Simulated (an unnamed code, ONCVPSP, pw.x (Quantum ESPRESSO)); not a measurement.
# pw.x on bcc Al: one setting changed

Potential: optimised norm-conserving Vanderbilt (ONCV), ONCVPSP 4.0.1.1 (patched build), LDA (Perdew-Wang 92); core [He], reference 2s2 2p6 3s1.75 3p1.25; waves: 2s+3s: rc 1.15 bohr, ncon 3, nbas 7, qcut 13.7 1/bohr, 2 projectors; 2p+3p: rc 1.15 bohr, ncon 3, nbas 6, qcut 12.6 1/bohr, 2 projectors; d scattering state at 0.02 Ha: rc 1.00 bohr, ncon 4, nbas 8, qcut 9.5 1/bohr, 1 projector; local part: polynomial inside 0.80 bohr (lpopt 5, dvloc0 0 Ha); core correction: Teter function, fcfact 5.75, rcfact 1.6.

The reference run (k-mesh 14³, cutoffs 160/640 Ry, Fermi–Dirac 0.01 Ry, mixing_beta 0.4, conv_thr 1e-9, no spin) gives 0.42 GPa at 16.222 Å³/atom, where all-electron LAPW gives 0.10 GPa. This run, with its own iteration cap, changes mixing_beta to 1.3, a wrong or extreme entry chosen on purpose.

```
&control
  calculation='scf', prefix='x', pseudo_dir='./', outdir='./tmp', tstress=.true., disk_io='none'
/
&system
  ibrav=0, nat=1, ntyp=1, ecutwfc=160, ecutrho=640, nbnd=13,
  occupations='smearing', smearing='fd', degauss=0.01
/
&electrons
  conv_thr=1e-09, mixing_beta=1.3, electron_maxstep=70
/
ATOMIC_SPECIES
Al 1.0 Al.UPF
CELL_PARAMETERS angstrom
  -1.59470909 1.59470909 1.59470909
  1.59470909 -1.59470909 1.59470909
  1.59470909 1.59470909 -1.59470909
ATOMIC_POSITIONS crystal
Al 0.0000 0.0000 0.0000
K_POINTS automatic
14 14 14 0 0 0
```

```bash
pw.x < Al.scf.in > Al.scf.out
```

**Question.** How does the run end?

**Answer.** It converges in 6 iterations; the free energy moves by +0.0 meV/atom and the pressure by +0.00 GPa. The result is that of the reference run.

```
Message from routine setup:
     using ibrav=0 with symmetry is DISCOURAGED, use correct ibrav instead
     lattice parameter (alat)  =       5.2196  a.u.
     unit-cell volume          =     109.4715 (a.u.)^3
     number of electrons       =        11.00
     number of Kohn-Sham states=           13
     kinetic-energy cutoff     =     160.0000  Ry
     charge density cutoff     =     640.0000  Ry
     scf convergence threshold =      1.0E-09
     Exchange-correlation= SLA  PW   NOGX NOGC
     number of k points=   104  Fermi-Dirac smearing, width (Ry)=  0.0100
     iteration #  1     ecut=   160.00 Ry     beta= 1.30
     total energy              =    -162.07322784 Ry
     estimated scf accuracy    <       0.00435097 Ry
     iteration #  2     ecut=   160.00 Ry     beta= 1.30
     total energy              =    -162.07320856 Ry
     estimated scf accuracy    <       0.00153767 Ry
     iteration #  3     ecut=   160.00 Ry     beta= 1.30
     total energy              =    -162.07347331 Ry
     estimated scf accuracy    <       0.00005811 Ry
     iteration #  4     ecut=   160.00 Ry     beta= 1.30
     total energy              =    -162.07348305 Ry
     estimated scf accuracy    <       0.00000003 Ry
     iteration #  5     ecut=   160.00 Ry     beta= 1.30
     total energy              =    -162.07348305 Ry
     estimated scf accuracy    <          1.8E-09 Ry
     iteration #  6     ecut=   160.00 Ry     beta= 1.30
     the Fermi energy is     9.9153 ev
!    total energy              =    -162.07348306 Ry
     estimated scf accuracy    <          1.6E-10 Ry
     smearing contrib. (-TS)   =      -0.00171791 Ry
     The total energy is F=E-TS. E is the sum of the following terms:
     one-electron contribution =    -119.05480350 Ry
     hartree contribution      =      54.04228936 Ry
     xc contribution           =     -23.99836183 Ry
     ewald contribution        =     -73.06088918 Ry
     convergence has been achieved in   6 iterations
          total   stress  (Ry/bohr**3)                   (kbar)     P=        4.18
     Message from routine punch:
     Nothing written, as per user request (disk_io='none')
```

The run took about 2.2 min on one core of a shared host (Neoverse-N1, 64 threads, 124 GiB, load 51).

The version of Quantum ESPRESSO was 7.5.
